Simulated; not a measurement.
KCa$_{15}$S$_{16}$: reading a single point

```
K Ca S
1.0
    -5.73134    5.73134    5.73134
     5.73134   -5.73134    5.73134
     5.73134    5.73134   -5.73134
K Ca S
1 15 16
Cartesian
  0.0000 0.0000 0.0000
  5.7313 2.8657 -2.8657
  5.7313 0.0000 0.0000
  5.7313 -2.8657 2.8657
  2.8657 5.7313 -2.8657
  2.8657 2.8657 0.0000
  2.8657 0.0000 2.8657
  2.8657 -2.8657 5.7313
  0.0000 5.7313 0.0000
  0.0000 2.8657 2.8657
  0.0000 0.0000 5.7313
  5.7313 2.8657 2.8657
  -2.8657 5.7313 2.8657
  -2.8657 2.8657 5.7313
  2.8657 5.7313 2.8657
  2.8657 2.8657 5.7313
  2.8657 2.8657 2.8657
  2.8657 0.0000 5.7313
  -2.8657 2.8657 2.8657
  2.8657 5.7313 0.0000
  0.0000 2.8657 5.7313
  0.0000 0.0000 8.5970
  0.0000 8.5970 0.0000
  0.0000 5.7313 2.8657
  2.8657 -2.8657 2.8657
  8.5970 0.0000 0.0000
  2.8657 2.8657 -2.8657
  2.8657 0.0000 0.0000
  5.7313 2.8657 0.0000
  5.7313 0.0000 2.8657
  0.0000 2.8657 0.0000
  0.0000 0.0000 2.8657
```

The numbers come from plane-wave PAW DFT: r2SCAN, collinear spin, 500 eV, 3×3×3 (shifted by 0.5, 0.5, 0.5 steps) k points, fermi-dirac occupations (width 0.0248 eV). Nothing was relaxed.

The state carries no moments; the state need not be the lowest.

Question: Describe some of the short contacts.

Answer: K–S at 2.87 Å: least valence density 0.16 e/Å³ and ELF 0.07 there. Ca–S at 2.87 Å: least valence density 0.17 e/Å³ and ELF 0.09 there. These are pseudo-fields; inside the PAW spheres they differ from the all-electron ones.

Question: Where is the largest force?

Answer: The largest is on S22 (and as large on other atoms): 0.92 eV/Å, components (0.00, 0.00, -0.92). It makes 180° with the line to a nearest neighbour, K1 at 2.87 Å, pointing away from it.

Question: How is the charge shared?

Answer: Bader charges in e: K +0.75, Ca +1.52, S -1.50 to -1.44. In the mean Ca gives up most and S takes most.

Question: What does the stress say?

Answer: The pressure is -0.3 GPa (compression positive), so with the atoms held at these fractions the cell is close to zero pressure; the forces are large, so a full relaxation may end otherwise.

Question: Metal or insulator?

Answer: It is a metal, with about 11 states/eV a cell as the mean within 0.25 eV of the Fermi level, mostly S p (95 %).

Question: Is it stable against the elements?

Answer: -2.32 eV an atom against the elements' usual phases (free molecules for gases, crystals otherwise, with no correction for O₂ or N₂), so it is bound against them; other compounds may still compete. Relaxing would lower it.

Origin: a cell with a point defect, so it need not be a known compound.

Time and hardware: the run behind this (32 atoms in its input) took 3.2 min of wall time on 4 threads (processor not recorded). The program was a development build.
